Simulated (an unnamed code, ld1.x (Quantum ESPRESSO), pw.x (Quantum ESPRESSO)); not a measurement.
**Bi: does the PAW potential hold in the solid?**

Bi (Z = 83), PAW, made with ld1.x (Quantum ESPRESSO) 7.5 (LDA (PW92), scalar-relativistic). Core [Kr] 4d10 4f14, reference 5s2 5p6 5d10 6s2 6p3. Waves: 5s (bound): rcut 1.05, rcutus 1.40 bohr; 6s (bound): rcut 1.05, rcutus 1.40 bohr; 5p (bound): rcut 1.25, rcutus 1.40 bohr; 6p (bound): rcut 1.25, rcutus 1.40 bohr; 5d (bound): rcut 1.40, rcutus 1.60 bohr; 5d channel at -1.2 Ry: rcut 1.40, rcutus 1.60 bohr. Local part: all-electron potential smoothed inside 1.60 bohr (lloc = -1). Core correction: a·sin(br)/r model core inside 1.40 bohr. Augmentation charge: BESSEL, radius 1.15 bohr.

Crystal test: fcc Bi in pw.x 7.5, no spin, 12³ k-points, Fermi–Dirac smearing 0.01 Ry, cutoffs 120/900 Ry. The lattice is a test structure that the element need not adopt, and mesh and smearing are coarse.

pw.x input:

```
&control
  calculation='scf', prefix='x', pseudo_dir='./', outdir='./tmp', tstress=.true., disk_io='none'
/
&system
  ibrav=0, nat=1, ntyp=1, ecutwfc=120, ecutrho=900, nbnd=20,
  occupations='smearing', smearing='fd', degauss=0.01
/
&electrons
  conv_thr=1e-09, mixing_beta=0.4, electron_maxstep=70
/
ATOMIC_SPECIES
Bi 1.0 Bi.UPF
CELL_PARAMETERS angstrom
  0.00000000 2.45287736 2.45287736
  2.45287736 0.00000000 2.45287736
  2.45287736 2.45287736 0.00000000
ATOMIC_POSITIONS crystal
Bi 0.0000 0.0000 0.0000
K_POINTS automatic
12 12 12 0 0 0
```

```bash
pw.x < Bi.scf.in > Bi.scf.out
```

Task: How does the run end?

Result: Failed (cdiaghg: S matrix not positive definite). The atomic test gives a lowest overlap eigenvalue of -0.20 in the p channel. The ghost test of this file was not conclusive. Its overlap operator is not positive definite. The log shows:

```
Message from routine setup:
     using ibrav=0 with symmetry is DISCOURAGED, use correct ibrav instead
     lattice parameter (alat)  =       6.5553  a.u.
     unit-cell volume          =     199.1838 (a.u.)^3
     number of electrons       =        23.00
     number of Kohn-Sham states=           20
     kinetic-energy cutoff     =     120.0000  Ry
     charge density cutoff     =     900.0000  Ry
     scf convergence threshold =      1.0E-09
     Exchange-correlation= SLA  PW   NOGX NOGC
     number of k points=    72  Fermi-Dirac smearing, width (Ry)=  0.0100
     iteration #  1     ecut=   120.00 Ry     beta= 0.40
     total energy              =   -1151.04309489 Ry
     estimated scf accuracy    <       0.00215069 Ry
     iteration #  2     ecut=   120.00 Ry     beta= 0.40
     total energy              =   -1151.04319733 Ry
     estimated scf accuracy    <       0.00035465 Ry
     iteration #  3     ecut=   120.00 Ry     beta= 0.40
     Error in routine cdiaghg (71):
     S matrix not positive definite
```
